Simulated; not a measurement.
## Structure search for Na3Nb2O

Theory: DFT PBE, scalar-relativistic, plane waves, PAW. Settings: cutoff 420 eV, Γ-centred meshes spaced at most about 0.3 Å⁻¹, and about 0.25 Å⁻¹ or finer for metals (2π included), Gaussian smearing. No spin polarisation.

Formation energies are uncorrected and refer to the elements' standard structures at the same level (O₂ as a molecule).

These are static total energies at zero pressure. The comparison covers the computed candidates alone. The k mesh leaves some 4 meV/atom of noise in the energy of each metallic cell. A magnetic state wasn't ruled out in cells without spin, among them Cmmm at 20.5 Å³/atom, P-3m1, P4/mmm, P4mm, Cmmm at 27.4 Å³/atom.

Invented guesses were relaxed alike, and ends that match in structure were merged. ΔE counts from the first row. Coordination counts Na or Nb atoms around O (for each partner element, those within 1.25 times its shortest distance or 1.15 times the sum of covalent radii, where it is the nearest in units of that sum or under 1.3). The ends were matched against large subsets of the Crystallography Open Database and the Materials Project, so a missing match doesn't prove that a structure is unreported.

```csv
#,reached from,type and space group,atoms,Å³/atom,coordination,ΔE (meV/atom),gap on mesh (eV),in databases
1,Li2PrO3 type (Cmmm),Cmmm (No. 65),6,20.5,O 6,0,0.00,no match
2,CaSm2S3 type (P-3m1),P-3m1 (No. 164),6,18.8,O 6,48,0.00,no match
3,Li3Tl2Cd type (P4/mmm),P4/mmm (No. 123),6,18.5,O 8,50,0.00,no match
4,Zr2P3S type (P4mm),P4mm (No. 99),6,19.3,O 4,433,0.00,no match
5,LaAl2Cu3 type (Cmmm),Cmmm (No. 65),6,27.4,O 4,774,0.00,no match
```

The lowest: Space group Cmmm (No. 65), orthorhombic, a = 4.567 Å, b = 18.789 Å, c = 2.871 Å. Na on a site of symmetry mmm has 2 O at 2.28 Å, 2 Na at 2.87 Å and 8 Na at 3.20 Å; Na on a site of symmetry m2m is surrounded by 2 O at 2.25 Å, 2 Na at 2.87 Å, 4 Na at 3.20 Å, 3 Nb at 3.36–3.48 Å and 1 Na at 3.46 Å; Nb is surrounded by 2 Nb at 2.50 Å, 2 Nb at 2.87 Å and 3 Na at 3.36–3.48 Å; O is surrounded by 6 Na at 2.25–2.28 Å and 2 O at 2.87 Å. Its energy over the elements is +0.14 eV/atom. The separate elements lie lower, so it is unstable against them. An observed structure of this formula, if there is one, may be missing.

Space group Cmmm (No. 65). a = 4.567 Å, b = 18.789 Å, c = 2.871 Å, α = 90.00°, β = 90.00°, γ = 90.00°
| atom | site | symmetry | x | y | z |
| --- | --- | --- | --- | --- | --- |
| Na | 2b | mmm | 0.5000 | 0.0000 | 0.0000 |
| Na | 4j | m2m | 0.0000 | 0.0920 | 0.5000 |
| Nb | 4j | m2m | 0.0000 | 0.2770 | 0.5000 |
| O | 2a | mmm | 0.0000 | 0.0000 | 0.0000 |

The second: Space group P-3m1 (No. 164), trigonal, a = 2.908 Å, c = 15.423 Å. Around Na on a site of symmetry 3m lie 3 O at 2.20 Å, 6 Na at 2.91 Å, 3 Na at 3.29 Å, 3 O at 3.64 Å and 3 Nb at 3.69 Å; Na on a site of symmetry -3m is surrounded by 6 Na at 2.91 Å and 6 Nb at 3.45 Å; Nb is surrounded by 6 Nb at 2.91 Å, 3 Na at 3.45 Å and 3 Na at 3.69 Å; around O lie 6 Na at 2.20 Å. Counting Na or Nb atoms around O, the first and the second both have O 6. Cells relaxed within their symmetry can be saddle points. Some types were kept out of the candidates beforehand, so the set may lack a known form.
